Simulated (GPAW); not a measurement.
TaN:

```
Ta N
1.0
     0.00000    2.49114    2.49114
     2.49114    0.00000    2.49114
     2.49114    2.49114    0.00000
Ta N
1 1
Direct
  0.00000 0.00000 0.00000
  0.25000 0.25000 0.25000
```

The cell comes from a database or a generator and needn't be the stable form of this composition.

Program: GPAW 26.7.0. Alike in all runs: spin collinear, ferromagnetic start; cell as given; k mesh 7 × 7 × 7; smearing gaussian 0.05 eV.

Question: Order these runs on this cell by their pressure, lowest first.
A. level PBEsol; potentials or basis PAW data sets generated in the run's folder for this functional, pw; cutoff (eV) 800; maxiter 150
B. level r2SCAN+U; potentials or basis GPAW PAW data sets (gpaw-data 1.2.1), pw; U Ta d U = 4 eV; cutoff (eV) 600; maxiter 120; start of the occupation matrix atoms; convergence density=0.0001 energy=1e-05
C. level PBEsol+U; potentials or basis PAW data sets generated in the run's folder for this functional, pw; U Ta d U = 6 eV; fixed moment (μB) 2.0; cutoff (eV) 600; maxiter 120; start of the occupation matrix atoms; convergence density=0.0001 energy=1e-05
D. level PBEsol+U; potentials or basis PAW data sets generated in the run's folder for this functional, pw; U Ta d U = 10 eV; cutoff (eV) 600; maxiter 120; start of the occupation matrix atoms; convergence density=0.0001 energy=1e-05

Answer: A (-30.9 GPa), B (-27.6 GPa), C (4.5 GPa), D (22.1 GPa).

Caveats: the cutoff is short for stress and forces, so pressures can be off by a GPa or more (some runs); the total moment is fixed, so each spin has its own Fermi level (some runs); the PAW data sets were made with another functional, which shifts forces and pressure a little (some runs); the pressure on the cell as given is tens of GPa (some runs).

Run times: 4 timed runs behind this (inputs of 2 atoms) needed 37 s to 2.5 min of wall time each, on one thread of Arm Neoverse V1 or Intel Xeon at 2.5 GHz (Skylake/Cascade Lake). Among them: PBEsol single point, 37 s. The hosts were shared, so the times are rough.
